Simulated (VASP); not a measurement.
Crystal: CuF2.

```xyz
3
Lattice="2.5939 -1.5901 0.0000 2.5939 1.5901 0.0000 -0.0026 0.0000 3.6580" Properties=species:S:1:pos:R:3 pbc="T T T"
Cu    0.0000    0.0000    0.0000
F     3.5680    0.0000    1.0568
F     1.6173    0.0000    2.6012
```

The cell comes from a database or a generator and needn't be the stable form of this composition.

Base run:

```yaml
Program: VASP 6.6.1
Functional: PBEsol
Potentials_or_basis: VASP PAW PBE potentials, release 64 (Cu, F)
Cutoff: 520 eV
k_mesh: 7 × 7 × 5
Occupations: gaussian, width 0.05 eV
Spin: no spin polarisation
Hubbard_terms: Cu d U = 8 eV
```

Its results: band gap on the k mesh none (metal or under the smearing width); pressure -2.0 GPa; largest force 1.852 eV/Å.

Question: The run is repeated on the same cell with these changes: spin from no spin polarisation to collinear spin, random start; further incar settings from ALGO = Normal; EDIFF = 1e-06 to ALGO = Normal; EDIFF = 1e-07; NBANDS = 24. What comes out?

Answer: Band gap on the k mesh 3.03 eV, indirect (least direct gap 3.36 eV); pressure -1.8 GPa; net moment -1.00 μB per cell; site moments Cu -0.86; F -0.07 μB; largest force 2.105 eV/Å.

Caveats: the PAW data sets were made with another functional, which shifts forces and pressure a little; an odd number of electrons without spin polarisation forces a metal (some runs); a magnetic or distorted state may lie lower (some runs); U without spin polarisation on a metal has little footing (some runs); an odd mesh through Γ misses points on the zone boundary, where band edges often lie (some runs); a cell with one magnetic atom can't hold antiferromagnetic order, which such compounds often take (some runs).

Not every run made on this cell is shown here.

Timing: of two timed runs behind this (PBEsol+U single point; inputs of 3 atoms), the shorter took 14 s of wall time and the longer 66 s, on one MPI rank of Intel Xeon 6975P-C (Granite Rapids). Launch command: `mpirun -np 1 vasp_std > vasp.out`. The hosts were shared with other jobs, which can slow a run.
